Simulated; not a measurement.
# Os chain started as a zigzag, moments started antiparallel: period, moment and channels by functional, part 2 of 4

How many channels does the Os chain started as a zigzag, moments started antiparallel carry, and how sure is the answer?

DFT PBE, plane waves, PAW; relaxation of a chain's period (the session's first sound run).

So far. Step 2 (Relaxation of atoms and period, level PBE, cutoff 420 …): The cell's length comes to 3.733 Å with no moment. That is -23 % against the start, more than a small adjustment.

## 3. The perfect wire, level PBE, cutoff 420 eV

This step: DFT PBE, plane waves, PAW; channels and complex bands of a perfect chain.

At the relaxed period the Bloch states of the perfect chain are found at each energy: those that move forward count the open channels, and those that decay describe how a disturbance dies away inside the wire itself. An energy step of 0.035 eV is under the 0.039 eV that the program asks for its thermal average at 300 K.

The input, input.yaml:

```yaml
crystal:
  lattice:
    - [9.0, 0.0, 0.0]
    - [0.0, 7.5, 0.0]
    - [0.0, 0.0, 3.733289844]
  atoms:
    - { symbol: Os, position: [0.431632345, 0.5, 0.0] }
    - { symbol: Os, position: [0.568367655, 0.5, 0.5] }
kpoints:
  mp_grid: { grid: [1, 1, 22] }
  band_path: { path: ["Γ", Z], npoints: 60 }
scf:
  occupations: { method: fermi_dirac, width: 0.05 }
hamiltonian:
  xc: pbe
output:
  transmission:
    e_range: [-2, 2]
    de: 0.035
    kmesh: [1, 1]
    reduced_basis: true
    leads: [[0, 0]]
  dos: { projected: true, e_range: [-6, 4] }
  write_potential: true
  write_density: true
  volumetric_format: npy
  elf: true
```

The run is started by

```console
> dft run input.yaml --threads 4 --pin off --max-ram 8192MiB --backend cpu --events-out ev --progress --plain --runs-dir out
```

Numbers of over 12 decimals in the logs are rounded to 6 here.

The program printed:

```text
[...]
Crystal: 2 atoms, lattice volume = 251.997 Å³
Basis set: ecut = 420 eV, 4927 PW (Γ)
Bands: 20, of which v1, the nominal top of the filled ones, is band 16 counted from 1 (15 counted from 0)
Symmetry: 8 space group operations
[...]
k-points: 12 of 22
[...]
SCF iter   1: F=—  HF=-22761.289949 eV  |F-HF|=—  |Δ(HF+E_count)|=         —  Δρ=5.65e-3  dr2=6.06e-2  ethr=1.77e-3  ⟨swp⟩=5.9  Hψ=1121  notcnv=0
[...]
SCF iter   7: F=-22761.290363 eV  HF=-22761.290363 eV  |F-HF|=1.14e-7  |Δ(HF+E_count)|=   1.56e-7  Δρ=6.25e-6  dr2=9.36e-8  ethr=3.13e-10  ⟨swp⟩=1.5  Hψ=672  notcnv=0
SCF 1 converged in 7 iterations: F = -22761.290363 eV  dr2 = 9.36e-8
[...]
NSCF: frozen V_eff on 61 k-points
transmission: 5 of 30 steps passed
transmission: 10 of 30 steps passed
[...]
transmission: 30 of 30 steps passed
WARN: The output density's exchange-correlation potential varies sharply where the density is thin. Do not read a vacuum level from v_tot or v_xc, or from such a field of the output density. On a cell that repeats whose density bears no net charge and no dipole along the vacuum's axis use v_es (v_loc + v_h of the components); under efield.dipole_correction with no amplitude use v_es + v_field, which holds any externa [...]
SCF converged after 7 iterations
Free energy (F): -22761.290363 eV
[...]
Internal energy: -22761.260747 eV  (E = F + TS)
E sigma→0 (E₀):  -22761.275555 eV
Entropy (-TS):   -0.029616 eV (-14.808 meV/atom)
Fermi energy:    -0.876027 eV
[...]
--- Band table (eV; the first three rows and the last of 12) ---
  k-point 0: bands = [... 12 lower, -3.3018, -2.7702, -1.9180, -0.6484, -0.3485, -0.1785, 0.1127, 0.4505]
  k-point 1: bands = [... 12 lower, -3.2933, -2.7975, -1.8847, -0.6528, -0.5536, -0.1513, 0.2774, 0.3930]
  k-point 2: bands = [... 12 lower, -3.2686, -2.8768, -1.7890, -0.9145, -0.6709, -0.0643, 0.2812, 0.5223]
  k-point 11: bands = [... 12 lower, -2.5477, -2.5477, -1.8485, -1.8485, -0.2235, -0.2235, 1.0772, 1.0772]
--- Transmission ---
  basis      : 595 plane waves across, 5 finite elements along
  points     : 1, standing for a mesh of 1 x 1
  filling    : by the input's occupations and mesh, since the crystals that have channels conduct as metals do. If one of these is a semiconductor, that mesh has misplaced its level
  energies   : 115 from -2.000000 to 1.990000 eV about the Fermi level, 0.035000 eV apart; the leads are filled to 0.000000 eV, and channels, transmission and decay are at -0.005000 eV
  crystal 0  : Os2, at the sites [0, 0], period 3.7333 Å: whole cells are its period
    offset         : up to 0.0000 Å between an atom of the period and one for which it stands
    filled         : 8.8 meV under the level at which it is neutral
    channels       : 3.000000e0 a spin
    conductance    : 3.4434e14 S/m² at 300 K; may be off by some 0.0 % by where its bands' edges are placed, 0.0 % from the distance to neutral
```

The job ended after 29 s (4 threads of Arm Neoverse V2, shared host; peak memory 0.7 GiB).

This step gave:

```yaml
energy_at_zero_smearing: -22761.2756 eV
channels_at_the_energy_nearest_the_fermi_level_one_spin: 3
conductance_of_the_lead_as_this_run_defines_it: 3.000 G₀
band_gap: 0 eV
```

Open channels of the lead, one spin against energy, zero at the Fermi level:

energy (eV), open channels of the lead, one spin and a bar from the least value:
```
   -2.000       3.00 ##############################
   -1.790       2.00 ###############
   -1.615       2.00 ###############
   -1.405       2.00 ###############
   -1.195       2.00 ###############
   -0.985       3.00 ##############################
   -0.810       3.00 ##############################
   -0.600       3.00 ##############################
   -0.390       3.00 ##############################
   -0.215       3.00 ##############################
   -0.005       3.00 ##############################
    0.205       3.00 ##############################
    0.415       2.00 ###############
    0.590       1.00 
    0.800       2.00 ###############
    1.010       3.00 ##############################
    1.185       3.00 ##############################
    1.395       2.00 ###############
    1.605       2.00 ###############
    1.815       2.00 ###############
```

The slowest values at each energy, most degenerate partners merged, listed up to 1.5 1/Å. Im kz of the slowest decaying states against energy, zero at the Fermi level:

```tsv
energy (eV)	decay 1 (Å⁻¹)	decay 2 (Å⁻¹)	decay 3 (Å⁻¹)	decay 4 (Å⁻¹)
-2.0000	0.178	0.338	0.732	1.06
-1.7550	0.165	0.169	0.308	0.690
-1.5100	0.0935	0.102	0.262	0.272
-1.2650	0.189	0.190	0.340	0.600
-0.9850	0.249	0.403	0.547	0.850
-0.7400	0.279	0.458	0.498	0.773
-0.4950	0.295	0.445	0.554	0.642
-0.2500	0.303	0.386	0.574	0.929
-0.0050	0.305	0.316	0.543	0.895
0.2400	0.140	0.304	0.502	0.859
0.4850	0.256	0.298	0.447	0.823
0.7650	0.0507	0.285	0.343	0.489
1.0100	0.267	0.375	0.632	0.739
1.2550	0.241	0.463	0.699	0.823
1.5000	0.0984	0.199	0.520	0.657
1.7450	0.104	0.116	0.562	0.615
```

Electronic bands along the path, in eV, zero at the Fermi level:

```tsv
point	band 13	band 14	band 15	band 16	band 17	band 18	band 19	band 20
Γ	-2.43	-1.89	-1.04	0.23	0.53	0.70	0.99	1.33
halfway	-2.33	-2.27	-1.25	-0.27	-0.04	0.90	1.67	1.90
Z	-1.67	-1.67	-0.97	-0.97	0.65	0.65	1.95	1.95
```

ELF in the ca plane at fractional y = 0.500, with atoms of Os within 0.2 Å of it. It is the smooth field of the valence electrons, not physical close to the nuclei.

Values, 24 rows by 14 columns, each cell a mean:
```
0.00 0.00 0.00 0.00 0.00 0.00 0.00 0.00 0.00 0.00 0.00 0.00 0.00 0.00
0.00 0.00 0.00 0.01 0.01 0.01 0.01 0.02 0.01 0.01 0.01 0.01 0.00 0.00
0.00 0.01 0.01 0.02 0.03 0.04 0.04 0.05 0.04 0.03 0.02 0.01 0.01 0.01
0.01 0.01 0.02 0.04 0.06 0.08 0.10 0.11 0.10 0.08 0.06 0.03 0.02 0.01
0.02 0.03 0.04 0.08 0.11 0.15 0.18 0.18 0.17 0.14 0.10 0.06 0.04 0.02
0.04 0.05 0.07 0.12 0.17 0.22 0.25 0.26 0.24 0.21 0.16 0.10 0.07 0.05
0.08 0.09 0.11 0.15 0.20 0.26 0.30 0.31 0.29 0.24 0.19 0.13 0.10 0.08
0.16 0.15 0.14 0.17 0.23 0.32 0.41 0.43 0.39 0.30 0.21 0.15 0.14 0.15
0.32 0.28 0.21 0.20 0.36 0.59 0.67 0.67 0.66 0.54 0.31 0.19 0.22 0.29
0.42 0.41 0.33 0.28 0.50 0.69 0.58 0.46 0.64 0.67 0.43 0.27 0.36 0.42
0.39 0.40 0.41 0.37 0.49 0.65 0.54 0.44 0.60 0.63 0.44 0.37 0.42 0.40
0.57 0.53 0.45 0.41 0.43 0.54 0.63 0.64 0.61 0.51 0.42 0.42 0.47 0.54
0.57 0.63 0.59 0.42 0.40 0.42 0.44 0.45 0.43 0.42 0.39 0.46 0.61 0.62
0.36 0.58 0.67 0.43 0.32 0.40 0.42 0.41 0.42 0.38 0.32 0.52 0.68 0.53
0.62 0.69 0.64 0.36 0.22 0.28 0.36 0.38 0.35 0.26 0.23 0.45 0.67 0.67
0.57 0.53 0.40 0.23 0.17 0.17 0.21 0.23 0.20 0.17 0.17 0.28 0.44 0.55
0.33 0.31 0.26 0.19 0.14 0.12 0.11 0.11 0.11 0.12 0.15 0.21 0.27 0.32
0.29 0.27 0.23 0.17 0.12 0.08 0.06 0.06 0.06 0.09 0.13 0.19 0.24 0.27
0.22 0.21 0.18 0.13 0.08 0.05 0.03 0.03 0.03 0.06 0.09 0.14 0.19 0.21
0.14 0.13 0.11 0.07 0.05 0.03 0.01 0.01 0.02 0.03 0.05 0.08 0.11 0.13
0.07 0.06 0.05 0.03 0.02 0.01 0.01 0.01 0.01 0.01 0.02 0.04 0.06 0.07
0.03 0.03 0.02 0.01 0.01 0.01 0.00 0.00 0.00 0.01 0.01 0.02 0.02 0.03
0.01 0.01 0.01 0.00 0.00 0.00 0.00 0.00 0.00 0.00 0.00 0.00 0.01 0.01
0.00 0.00 0.00 0.00 0.00 0.00 0.00 0.00 0.00 0.00 0.00 0.00 0.00 0.00
```
Columns run along c (3.7 Å), rows up along a (9.0 Å). Atoms in or near the plane, at fractional coordinates: Os at (0.00, 0.43), Os at (0.50, 0.57).

Valence density in the ca plane at fractional y = 0.500, with atoms of Os within 0.2 Å of it. It is the smooth field of the valence electrons, not physical close to the nuclei.

Ten even steps from '0' (0.0 e/Å³) to '9' (7.9 e/Å³), each cell a mean:
```
00000000000000
00000000000000
00000000000000
00000000000000
00000000000000
00000000000000
00000000000000
00000001000000
00001255420000
00002699851000
00012699852100
43211356531123
97411111111258
99620000000379
87410000000147
22100000000012
00000000000000
00000000000000
00000000000000
00000000000000
00000000000000
00000000000000
00000000000000
00000000000000
```
Columns run along c (3.7 Å), rows up along a (9.0 Å). Atoms in or near the plane, at fractional coordinates: Os at (0.00, 0.43), Os at (0.50, 0.57).

Electrostatic potential energy in the ca plane at fractional y = 0.500, with atoms of Os within 0.2 Å of it. With pseudopotentials it is smooth inside the atoms' cores, unlike the true potential.

Ten even steps from '0' (-59 eV) to '9' (3 eV), each cell a mean:
```
99999999999999
99999999999999
99999999999999
99999999999999
99999999999999
99999999999999
99999999999999
99998766788999
99986321246899
99874100024899
78874100014787
33565311246653
00257765677410
00147899987300
01268999998520
44689999998764
88899999999988
99999999999999
99999999999999
99999999999999
99999999999999
99999999999999
99999999999999
99999999999999
```
Columns run along c (3.7 Å; values clipped at the 3rd and 97th percentile), rows up along a (9.0 Å). Atoms in or near the plane, at fractional coordinates: Os at (0.00, 0.43), Os at (0.50, 0.57).

By hand: the program gives 3.4434 × 10^14 S/m² over the cell's cross-section of 67.50 Å² = 6.750 × 10^-19 m², so one cell conducts 2.324 × 10^-4 S. Divided by G0 = 2e²/h = 7.748 × 10^-5 S this is 3.00 G0, a resistance of 4.30 kΩ.

At the computed energy nearest the Fermi level there are 3 channels a spin, and the thermal average gives 3.00 G₀.

## 4. The relaxed wire

This step: DFT RPBE, plane waves, PAW; relaxation of a chain's period.

The relaxation is repeated under another functional. RPBE strengthens the exchange enhancement and tends to longer, weaker bonds than PBE.

The input, input.yaml:

```yaml
crystal:
  lattice:
    - [9.0, 0.0, 0.0]
    - [0.0, 7.5, 0.0]
    - [0.0, 0.0, 4.8314892281]
  atoms:
    - { symbol: Os, position: [0.428640322, 0.5, 0.0], spin: 1.5 }
    - { symbol: Os, position: [0.571359678, 0.5, 0.5], spin: -1.5 }
magnetization:
  spin_polarized: true
kpoints:
  mp_grid: { grid: [1, 1, 17] }
scf:
  occupations: { method: fermi_dirac, width: 0.05 }
hamiltonian:
  xc: rpbe
relax:
  cell: { fix: [a, b, alpha, beta, gamma] }
  max_steps: 60
```

The program printed:

```text
[...]
Crystal: 2 atoms, lattice volume = 326.126 Å³
Basis set: ecut = 420 eV, 6367 PW (Γ), exchange–correlation on 128×108×72 points (8 copies of the dense FFT grid, shifted against one another)
Bands: 22, of which v1, the nominal top of the filled ones, is band 16 counted from 1 (15 counted from 0)
Symmetry: 4 space group operations
[...]
-0.000000       0.000000      -0.002826
  P = ⅓ Tr σ = -0.0714 GPa (-0.714 kbar)
--- Relaxed structure (10 steps of the walk, 10 accepted, 1 SCFs on fresh bases) ---
[...]
cell:  # Å, volume = 253.2181 Å³
    - [9.0, 0, 0]
    - [0, 7.5, 0]
    - [0, 0, 3.751379]
  atoms:
    - { symbol: Os, position: [0.431458, 0.500000, 0] }
    - { symbol: Os, position: [0.568542, 0.500000, 0.500000] }
[key lines of the parts left out:]
SCF converged after 9 iterations
Magnetization: -0.0000 μB (16.0000 up, 16.0000 down)
Free energy (F): -22788.263353 eV
Fermi energy:    -0.798576 eV
```

Wall time 40 s (4 threads); peak memory 0.62 GiB.

Step by step:

```tsv
step	energy less that of the first step (eV)	largest force component (eV/Å)	pressure (GPa)	volume (Å³)
1	0.0000	3.3252	-3.43	326.13
2	-1.0263	0.5154	-2.29	319.35
3	-1.6205	0.8138	-1.61	303.55
4	-2.4168	1.0729	-1.95	287.63
5	-2.9981	0.7015	-1.81	271.72
6	-3.1631	2.2486	1.02	255.85
7	-3.2600	0.5256	-0.29	252.64
8	-3.2647	0.0531	-0.10	253.82
9	-3.2651	0.0125	-0.08	253.28
10	-3.2651	0.0019	-0.07	253.22
11*	-3.2620	0.0022	-0.07	253.22
```

Relaxation steps marked * repeat the geometry before them on a plane-wave basis chosen anew for their cell, so energy and pressure can jump there.

Forces are held to the 4 operations that the run works with; a distortion that breaks them can't arise in this run.

```tsv
cell as run	before	after	change
c (Å)	4.831	3.751	-22.4 %
```

The atoms that moved most (Å, along periodic axes as changes of fractional coordinates times the final cell, across vacuum about the mean position):

```tsv
atom	dx	dy	dz	length
Os1	0.025	0.000	0.000	0.025
Os2	-0.025	0.000	0.000	0.025
```

Final coordinates:

```xyz
2
Lattice="9.0000 0.0000 0.0000 0.0000 7.5000 0.0000 0.0000 0.0000 3.7514" Properties=species:S:1:pos:R:3
Os    3.8831    3.7500    0.0000
Os    5.1169    3.7500    1.8757
```

The cell's length comes to 3.751 Å, +0.5 % against the first run, with no moment. That is -22 % against the start, more than a small adjustment.

## 5. The perfect wire, level RPBE, cutoff 420 eV

This step: DFT RPBE, plane waves, PAW; channels and complex bands of a perfect chain.

The channels are counted again under RPBE, at the period that it gave.

The input, input.yaml:

```yaml
crystal:
  lattice:
    - [9.0, 0.0, 0.0]
    - [0.0, 7.5, 0.0]
    - [0.0, 0.0, 3.7513786453]
  atoms:
    - { symbol: Os, position: [0.431457989, 0.5, 0.0] }
    - { symbol: Os, position: [0.568542011, 0.5, 0.5] }
kpoints:
  mp_grid: { grid: [1, 1, 22] }
  band_path: { path: ["Γ", Z], npoints: 60 }
scf:
  occupations: { method: fermi_dirac, width: 0.05 }
hamiltonian:
  xc: rpbe
output:
  transmission:
    e_range: [-2, 2]
    de: 0.035
    kmesh: [1, 1]
    reduced_basis: true
    leads: [[0, 0]]
  dos: { projected: true, e_range: [-6, 4] }
```

The program printed:

```text
[...]
Crystal: 2 atoms, lattice volume = 253.218 Å³
Basis set: ecut = 420 eV, 4959 PW (Γ)
Bands: 20, of which v1, the nominal top of the filled ones, is band 16 counted from 1 (15 counted from 0)
Symmetry: 8 space group operations
[...]
k-points: 12 of 22
[...]
k-point 11: bands = [... 12 lower, -2.4606, -2.4606, -1.7633, -1.7633, -0.1623, -0.1623, 1.1665, 1.1665]
--- Transmission ---
  basis      : 595 plane waves across, 5 finite elements along
  points     : 1, standing for a mesh of 1 x 1
[...]
crystal 0  : Os2, at the sites [0, 0], period 3.7514 Å: whole cells are its period
[...]
filled         : 8.5 meV under the level at which it is neutral
    channels       : 3.000000e0 a spin
[...]
[key lines of the parts left out:]
SCF converged after 8 iterations
Free energy (F): -22788.259535 eV
Fermi energy:    -0.809695 eV
```

Run time: 25 s. Hardware: 4 threads; peak memory 0.68 GiB; 83 s of CPU time.

Open channels of the lead, one spin against energy, zero at the Fermi level:

```tsv
energy (eV)	open channels of the lead, one spin
-2.000	3
-1.790	2
-1.615	2
-1.405	0
-1.195	2
-0.985	3
-0.810	3
-0.600	3
-0.390	3
-0.215	3
-0.005	3
0.205	3
0.415	2
0.590	1
0.800	2
1.010	3
1.185	3
1.395	2
1.605	2
1.815	2
```

At the computed energy nearest the Fermi level there are 3 channels a spin, and the thermal average gives 3.00 G₀.

## 6. The relaxed wire

This step: DFT PBEsol, plane waves, PAW; relaxation of a chain's period.

The relaxation is repeated under another functional. PBEsol weakens PBE's gradient terms and usually lands between LDA and PBE.

The input, input.yaml:

```yaml
crystal:
  lattice:
    - [9.0, 0.0, 0.0]
    - [0.0, 7.5, 0.0]
    - [0.0, 0.0, 4.8314892281]
  atoms:
    - { symbol: Os, position: [0.428640322, 0.5, 0.0], spin: 1.5 }
    - { symbol: Os, position: [0.571359678, 0.5, 0.5], spin: -1.5 }
magnetization:
  spin_polarized: true
kpoints:
  mp_grid: { grid: [1, 1, 17] }
scf:
  occupations: { method: fermi_dirac, width: 0.05 }
hamiltonian:
  xc: pbesol
relax:
  cell: { fix: [a, b, alpha, beta, gamma] }
  max_steps: 60
```

The program printed:

```text
[...]
Crystal: 2 atoms, lattice volume = 326.126 Å³
Basis set: ecut = 420 eV, 6367 PW (Γ), exchange–correlation on 128×108×72 points (8 copies of the dense FFT grid, shifted against one another)
Bands: 22, of which v1, the nominal top of the filled ones, is band 16 counted from 1 (15 counted from 0)
Symmetry: 4 space group operations
[...]
0.000000      -0.143452       0.000000
       -0.000000       0.000000      -0.003139
  P = ⅓ Tr σ = -0.0611 GPa (-0.611 kbar)
--- Relaxed structure (10 steps of the walk, 10 accepted, 1 SCFs on fresh bases) ---
[...]
cell:  # Å, volume = 249.5641 Å³
    - [9.0, 0, 0]
    - [0, 7.5, 0]
    - [0, 0, 3.697245]
  atoms:
    - { symbol: Os, position: [0.432116, 0.5, 0] }
    - { symbol: Os, position: [0.567884, 0.5, 0.5] }
[key lines of the parts left out:]
SCF converged after 8 iterations
Magnetization: -0.0000 μB (16.0000 up, 16.0000 down)
Free energy (F): -22493.272236 eV
Fermi energy:    -0.867298 eV
```

Elapsed: 42 s, on 4 threads; peak memory 0.62 GiB.

Step by step:

```tsv
step	energy less that of the first step (eV)	largest force component (eV/Å)	pressure (GPa)	volume (Å³)
1	0.0000	3.8211	-3.93	326.13
2	-1.2687	0.8123	-2.96	319.20
3	-2.1353	0.1972	-2.80	303.30
4	-2.8455	1.9177	-1.45	287.39
5	-3.7295	0.3633	-2.06	271.89
6	-4.0860	0.4939	-0.96	256.03
7	-4.1189	0.7066	0.55	247.49
8	-4.1305	0.1144	-0.13	249.62
9	-4.1307	0.0134	-0.06	249.59
10	-4.1307	0.0004	-0.06	249.56
11*	-4.1284	0.0001	-0.06	249.56
```

Relaxation steps marked * repeat the geometry before them on a plane-wave basis chosen anew for their cell, so energy and pressure can jump there.

The run keeps the 4 symmetry operations that it works with, so distortions that break them were not tested.

```tsv
cell as run	before	after	change
c (Å)	4.831	3.697	-23.5 %
```

The atoms that moved most (Å, along periodic axes as changes of fractional coordinates times the final cell, across vacuum about the mean position):

```tsv
atom	dx	dy	dz	length
Os1	0.031	0.000	0.000	0.031
Os2	-0.031	0.000	0.000	0.031
```

The relaxed structure:

```
Os
1.0
     9.00000    0.00000    0.00000
     0.00000    7.50000    0.00000
     0.00000    0.00000    3.69725
Os
2
Direct
  0.43212 0.50000 0.00000
  0.56788 0.50000 0.50000
```

The cell's length comes to 3.697 Å, -1.0 % against the first run, with no moment. That is -23 % against the start, more than a small adjustment.

The cell shrank by 23.5 % in its periodic edges. First to last step the energy falls by 4.128 eV, across changes of basis; the largest move, 0.031 Å, is that of Os1 and 1 other atom alike.

## 7. Bands of the perfect wire, level PBEsol, cutoff 420 eV

This step: DFT PBEsol, plane waves, PAW; channels and complex bands of a perfect chain.

The channels are counted again under PBEsol, at the period that it gave.

The input, input.yaml:

```yaml
crystal:
  lattice:
    - [9.0, 0.0, 0.0]
    - [0.0, 7.5, 0.0]
    - [0.0, 0.0, 3.6972453419]
  atoms:
    - { symbol: Os, position: [0.432115899, 0.5, 0.0] }
    - { symbol: Os, position: [0.567884101, 0.5, 0.5] }
kpoints:
  mp_grid: { grid: [1, 1, 22] }
  band_path: { path: ["Γ", Z], npoints: 60 }
scf:
  occupations: { method: fermi_dirac, width: 0.05 }
hamiltonian:
  xc: pbesol
output:
  transmission:
    e_range: [-2, 2]
    de: 0.035
    kmesh: [1, 1]
    reduced_basis: true
    leads: [[0, 0]]
  dos: { projected: true, e_range: [-6, 4] }
```

The program printed:

```text
[...]
Crystal: 2 atoms, lattice volume = 249.564 Å³
Basis set: ecut = 420 eV, 4871 PW (Γ)
Bands: 20, of which v1, the nominal top of the filled ones, is band 16 counted from 1 (15 counted from 0)
Symmetry: 8 space group operations
[...]
k-points: 12 of 22
[...]
k-point 11: bands = [... 12 lower, -2.5873, -2.5873, -1.8904, -1.8904, -0.2080, -0.2080, 1.0799, 1.0799]
--- Transmission ---
  basis      : 595 plane waves across, 5 finite elements along
  points     : 1, standing for a mesh of 1 x 1
[...]
crystal 0  : Os2, at the sites [0, 0], period 3.6972 Å: whole cells are its period
[...]
filled         : 8.7 meV under the level at which it is neutral
    channels       : 3.000000e0 a spin
[...]
[key lines of the parts left out:]
SCF converged after 8 iterations
Free energy (F): -22493.267387 eV
Fermi energy:    -0.875166 eV
```

Run time: 29 s. Hardware: 4 threads; peak memory 0.67 GiB; 97 s of CPU time.

The open channels of the lead, one spin by energy, zero at the Fermi level:

```tsv
energy (eV)	open channels of the lead, one spin
-2.000	3
-1.895	2
-1.790	2
-1.685	2
-1.615	0
-1.510	0
-1.405	2
-1.300	2
-1.195	2
-1.090	3
-0.985	3
-0.915	3
-0.810	3
-0.705	3
-0.600	3
-0.495	3
-0.390	3
-0.285	3
-0.215	3
-0.110	3
-0.005	3
0.100	3
0.205	3
0.310	2
0.415	2
0.485	2
0.590	1
0.695	2
0.800	2
0.905	2
1.010	2
1.115	3
1.185	3
1.290	3
1.395	2
1.500	2
1.605	2
1.710	2
1.815	2
1.885	4
```

At the computed energy nearest the Fermi level there are 3 channels a spin, and the thermal average gives 3.00 G₀.

[end of part 2 of 4]

[Logs are printed without paths, hosts, clocks, repeated set-up lines and the standing remarks that a program may print on its own settings, such as how far it seeks lower states.]

[Hosts, paths, dates, database ids (printed as entryN), source tags and the programs' standing remarks are cut or masked in the printed files.]
